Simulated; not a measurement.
Start of a relaxation of MgO:

```cif
data_structure
_symmetry_space_group_name_H-M 'P6_422'
_symmetry_Int_Tables_number 181
_cell_length_a 3.0745
_cell_length_b 3.0745
_cell_length_c 6.9110
_cell_angle_alpha 90.000
_cell_angle_beta 90.000
_cell_angle_gamma 120.000
_cell_volume 56.57
loop_
_atom_site_label
_atom_site_type_symbol
_atom_site_symmetry_multiplicity
_atom_site_Wyckoff_symbol
_atom_site_fract_x
_atom_site_fract_y
_atom_site_fract_z
_atom_site_occupancy
Mg1 Mg 3 c 0.00000 0.50000 0.33333 1
O1 O 3 d 0.50000 0.50000 0.16667 1
```

These are results of an electronic-structure code, DFT PBE, scalar-relativistic, plane waves, PAW, not measurements. Cutoff 420 eV, Gaussian smearing, Γ-centred meshes. Cell and atoms relax first on a coarse mesh and then on a converged one. In between, the cell is made exact in the group found at 0.06 Å. The steps can't lower the symmetry of their start. No spin polarisation.

A guess keeps its type if space group and coordination stay and the shape of the cell changes little (axis ratios within about 15 %, angles within 6°); the volume may change.

Question: Will the relaxed cell still be of the starting type?

Answer: It keeps its type. The symmetry stays P6_422 (No. 181). The volume per atom grows by 15.2 %, from 9.4 to 10.9 Å³. The shortest distance goes from 1.92 Å (Mg–O) to 2.02 Å (Mg–O). The ratio c/a of the conventional cell changes by a factor of 1.11. Counting neighbours within 15 % of an atom's shortest distance, the start has Mg 4, O 4 and the end Mg 4, O 4.

The last run used a 12×12×4 mesh (in the run's order of axes) for its 6-atom cell and Gaussian smearing of 0.02 eV. A structure relaxed within its symmetry needn't be a true minimum.

Wall time of the runs with 6 atoms in the input, where recorded: PBE single point, 2.5 s; PBE cell relaxation (2 runs), 25 to 34 s each. They ran on one thread of Arm Neoverse V2. Launch command: `dft run input.yaml --threads 1 --pin off --max-ram 2560MiB --backend cpu --events-out ev --progress --plain --runs-dir out`. This isn't a like-for-like benchmark. The hosts were shared with other jobs. The program was a development build.
